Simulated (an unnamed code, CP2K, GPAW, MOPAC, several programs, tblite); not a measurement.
# What cheap methods get right for Ga2AsP

Ga2AsP is computed with 11 methods, from the cheapest up to r2SCAN.

Method: no spin polarisation, static lattice; gaps from single points on the cell relaxed beforehand with r²SCAN, in MOPAC, tblite, CP2K, GPAW, the unnamed code (versions at each run).

## Step 1: The starting structure

The structure is trigonal, space group P3m1 (No. 156). Conventional cell: a = 3.918 Å, b = 3.918 Å, c = 6.459 Å, α = 90.00°, β = 90.00°, γ = 120.00°. P (site symmetry 3m) is surrounded by 4 Ga at 2.37 to 2.39 Å. Around As (site symmetry 3m) lie 4 Ga at 2.42 to 2.46 Å. Ga (site symmetry 3m) is surrounded by 1 P at 2.37 Å and 3 As at 2.42 Å. Ga (site symmetry 3m) has 3 P at 2.39 Å and 1 As at 2.46 Å as nearest neighbours.

Structure file:

```
P As Ga
1.0
     3.91839    0.00000    0.00000
    -1.95919    3.39343    0.00000
     0.00000    0.00000    6.45881
P As Ga
1 1 2
Direct
  0.66667 0.33333 0.99987
  0.33333 0.66667 0.49884
  0.66667 0.33333 0.63292
  0.33333 0.66667 0.11837
```

The structure type (ordered alloy on wurtzite lattice) is imposed and need not be the compound's stable one.

**Question.** The methods are PM6, PM7, GFN1-xTB (tblite), GFN2-xTB (tblite), PBE/DZVP, PBE/single-zeta, PBE/SZV, coarse PBE, GLLB-SC, PBE, r2SCAN. What gap does r2SCAN give on this cell, and which other methods (full PBE left aside) come nearest to r2SCAN and farthest in gap, volume and bulk modulus?

```
                                               quantity                                  value
                                                 r2SCAN  gap 1.28 eV, 21.47 Å³/atom, B₀ 80 GPa
         gap: nearest and farthest of the other methods     PBE/SZV (+0.05 eV), PM7 (+4.45 eV)
      volume: nearest and farthest of the other methods    PBE/DZVP (+4.7 %), PBE/SZV (+8.6 %)
bulk modulus: nearest and farthest of the other methods     PBE/DZVP, PBE/SZV (about 18 % off)
```

What this shows: Among the 8 methods compared for the gap (full PBE left aside), PBE/SZV is nearest to r2SCAN and PM7 farthest. Among the 2 methods compared for the volume (full PBE left aside), PBE/DZVP is nearest to r2SCAN and PBE/SZV farthest. For the bulk modulus (full PBE left aside), PBE/DZVP, PBE/SZV tie for nearest to r2SCAN. A minimal basis or a coarse cutoff and mesh shifts results by its own error, so closeness to r2SCAN can be chance. Cluster runs see only the k-points that fold onto the zone centre, so their gaps can miss the band edges. GLLB-SC is compared with its derivative discontinuity added. PM6 ended in an unphysical state and is left out of the comparison. No volume is given for PM7, GFN1-xTB (tblite), GFN2-xTB (tblite), PBE/single-zeta, coarse PBE, which can hide a larger miss. r2SCAN is a yardstick, not the truth: it usually gives gaps below the measured ones.
